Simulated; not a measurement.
Theory: DFT PBE, scalar-relativistic, plane waves, PAW. All cells share a 420 eV cutoff and Γ-centred k meshes spaced at most about 0.3 Å⁻¹ (about 0.25 or finer for metals, 2π included). No spin polarisation in the final relaxations.

All energies are static (0 K, no zero-point motion).

Two relaxed structures of ZrTiSi4:

A.

```
Zr Ti Si
1.0
     3.62858    0.00000    0.00000
     0.00000    1.81153    7.11491
     0.00000   -1.81153    7.11491
Zr Ti Si
1 1 4
Direct
  0.50000 0.89376 0.89376
  0.00000 0.10286 0.10286
  0.00000 0.45287 0.45287
  0.50000 0.56435 0.56435
  0.00000 0.74306 0.74306
  0.50000 0.24309 0.24309
```

B.

```
Zr Ti Si
1.0
     0.00000    4.25670    4.39539
     2.48546    0.00000    4.39539
     2.48546    4.25670    0.00000
Zr Ti Si
1 1 4
Direct
  0.50000 0.50000 0.50000
  0.75000 0.75000 0.75000
  0.09343 0.40657 0.09343
  0.40657 0.09343 0.40657
  0.16030 0.83970 0.16030
  0.83970 0.16030 0.83970
```

**Question.** Which is lower in energy, and by how much?

**Answer.** A is lower, by 76 meV/atom. A has space group Amm2 (No. 38), 15.6 Å³/atom and no gap on its mesh; B has space group F222 (No. 22), 15.5 Å³/atom and no gap. A holds Si–Si chains (shortest 2.41 Å); in B the shortest Si–Si distance is 2.59 Å, near bonding range too. In A, around Zr lie 8 Si at 2.70–2.81 Å, 2 Si at 3.03 Å and 2 Ti at 3.48 Å; around Ti lie 10 Si at 2.62–2.80 Å and 2 Zr at 3.48 Å; around Si on its first site lie 2 Si at 2.41 Å, 4 Zr at 2.70 Å and 2 Ti at 2.80 Å; 3 more sites not described. In B, Zr is surrounded by 4 Si at 2.65 Å, 6 Si at 2.84–2.89 Å and 4 Ti at 3.30 Å; Ti has 4 Si at 2.64 Å, 6 Si at 2.82–2.92 Å and 4 Zr at 3.30 Å; Si on its first site is surrounded by 3 Si at 2.59–2.67 Å, 2 Zr at 2.65 Å, 3 Ti at 2.82–2.92 Å, 2 Si at 2.95 Å and 4 Si at 3.28–3.32 Å; 1 more site not described. Both come from invented guesses.

With atoms moved at random, Amm2 came back. Other cells relaxed within their symmetry can be saddle points.

Cost: of two of the runs behind this (PBE cell relaxation; inputs of 6 atoms), the shorter took 4.6 min of wall time and the longer 5.4 min, on one thread of Intel Xeon Platinum 8259CL (Skylake/Cascade Lake). Launch command: `dft run input.yaml --threads 1 --pin off --max-ram 2560MiB --backend cpu --events-out ev --progress --plain --runs-dir out`. The hosts were shared, so the times are rough. The program was a development build.
